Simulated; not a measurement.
A trial cell of InAs, before relaxation:

```
CELL_PARAMETERS angstrom
3.81268 0.00000 0.00000
0.00000 3.81268 0.00000
0.00000 0.00000 3.93603
ATOMIC_POSITIONS crystal
In 0.00000 0.00000 0.50000
As 0.50000 0.50000 0.00000
```

Method: DFT PBE, scalar-relativistic, plane waves, PAW. Cutoff 420 eV, Gaussian smearing, Γ-centred meshes. Cell and atoms relax first on a coarse mesh and then on a finer one. In between, the cell is made exact in the group found at 0.06 Å. In metals the finer mesh still leaves noise of several meV/atom or more. The steps can't lower the symmetry of their start. No spin polarisation.

A guess keeps its type if space group and coordination stay and the shape of the cell changes little (axis ratios within about 15 %, angles within 6°); the volume may change.

Q: Will the relaxed cell still be of the starting type?

A: It keeps its type. The symmetry stays P4/mmm (No. 123). The end has the tetragonally distorted caesium chloride type. The volume per atom shrinks by 19.7 %, from 28.6 to 23.0 Å³. The shortest distance goes from 3.34 Å (In–As) to 3.11 Å (In–As). The ratio c/a of the conventional cell changes by a factor of 1.06. Counting neighbours within 15 % of an atom's shortest distance, the start has As 12, In 12 and the end As 12, In 12.

Formation energies are uncorrected and refer to the elements' standard structures at the same level.

Q: At what energy does it end?

A: +0.19 eV/atom. The separate elements lie lower, so it is unstable against them.

The last run used a 16×16×14 mesh (in the run's order of axes) for its 2-atom cell and Gaussian smearing of 0.10 eV. The reference form of As is held partly by dispersion forces, which this level lacks. Symmetry constrained the relaxation, so the result can be a saddle point. Another cell of InAs relaxed alike, in P6_3/mmc, lies 171 meV/atom lower, so this cell isn't the stable form at this level.

Wall times, where recorded: PBE single point (2 atoms), 1.3 s; PBE cell relaxation (4 runs, 2 to 4 atoms), 7.8 s to 1.9 min each. They ran on one thread of Arm Neoverse V1. Launch command: `dft run input.yaml --threads 1 --pin off --max-ram 2560MiB --backend cpu --events-out ev --progress --plain --runs-dir out`. The times give a sense of scale, and aren't a controlled comparison. The hosts were shared, and the program was a development build.
